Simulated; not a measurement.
# What DFT gives for GaHCl₂

```yaml
crystal:
  lattice:
    - [6.44313, 0.12344, 0.04957]
    - [3.10283, -6.32941, -0.00310]
    - [0.55198, -0.03410, -9.97130]
  atoms:
    - { symbol: Ga, position: [0.35582, 0.71218, 0.44792] }
    - { symbol: Ga, position: [0.92124, 0.73536, 0.06370] }
    - { symbol: Ga, position: [0.68252, 0.23591, 0.59648] }
    - { symbol: Ga, position: [0.08640, 0.25233, 0.92636] }
    - { symbol: Cl, position: [0.96920, 0.79047, 0.41006] }
    - { symbol: Cl, position: [0.23911, 0.78036, 0.08189] }
    - { symbol: Cl, position: [0.03427, 0.21198, 0.56749] }
    - { symbol: Cl, position: [0.76338, 0.22295, 0.91072] }
    - { symbol: Cl, position: [0.43796, 0.62975, 0.64262] }
    - { symbol: Cl, position: [0.91178, 0.63354, 0.85408] }
    - { symbol: Cl, position: [0.58181, 0.35185, 0.37118] }
    - { symbol: Cl, position: [0.05136, 0.35977, 0.15271] }
    - { symbol: H, position: [0.40458, 0.89616, 0.37180] }
    - { symbol: H, position: [0.69600, 0.89469, 0.11455] }
    - { symbol: H, position: [0.60552, 0.11112, 0.62602] }
    - { symbol: H, position: [0.28681, 0.11381, 0.86194] }
```

Method: PBE, no spin polarisation; PAW, plane waves to 420 eV, 3×3×2 (shifted by 0.5, 0, 0 steps) mesh, gaussian occupations (width 0.0332 eV), atoms fixed.

(1) What is the band gap?

(2) What do density and ELF say about some of the short contacts?

(3) Which atom feels the largest force, and which way?

(4) What does the stress say?

(5) What is the character of the valence top and the conduction bottom?

Origin: a known structure type with other elements, at an estimated volume, so it need not be a known compound. Caveats: an odd or shifted mesh can miss the band edges, so this level's true gap may be smaller; atoms or cell far from equilibrium.

Answers

(1) The gap on the k mesh is 3.83 eV; the mesh may miss the band edges, so the true gap of this level can be smaller.

(2) Ga–H at 1.20 Å: least valence density 1.59 e/Å³ and ELF 0.79 there, a shared, covalent-like contact. Cl–Ga at 2.04 Å: least valence density 0.82 e/Å³ and ELF 0.44 there. These are pseudo-fields; inside the PAW spheres they differ from the all-electron ones.

(3) The largest is on Ga3: 11.48 eV/Å, components (8.45, -6.82, 3.72). It makes 175° with the line to a nearest neighbour, H15 at 1.20 Å, pointing away from it.

(4) The pressure is 2.0 GPa (compression positive), so with the atoms held at these fractions the cell would first expand; the forces are large, so a full relaxation may end otherwise. The principal stresses -0.4, 2.0, 4.3 GPa differ, so its shape would change too.

(5) Within 0.7 eV of the edges, the states project mainly on Cl p (91 %) below the gap and on Ga p (31 %), Ga s (30 %) and Cl p (22 %) above it.

Timing: the run behind this (16 atoms in its input) took 16 s (wall time) on one thread (processor not recorded). The program was a development build.
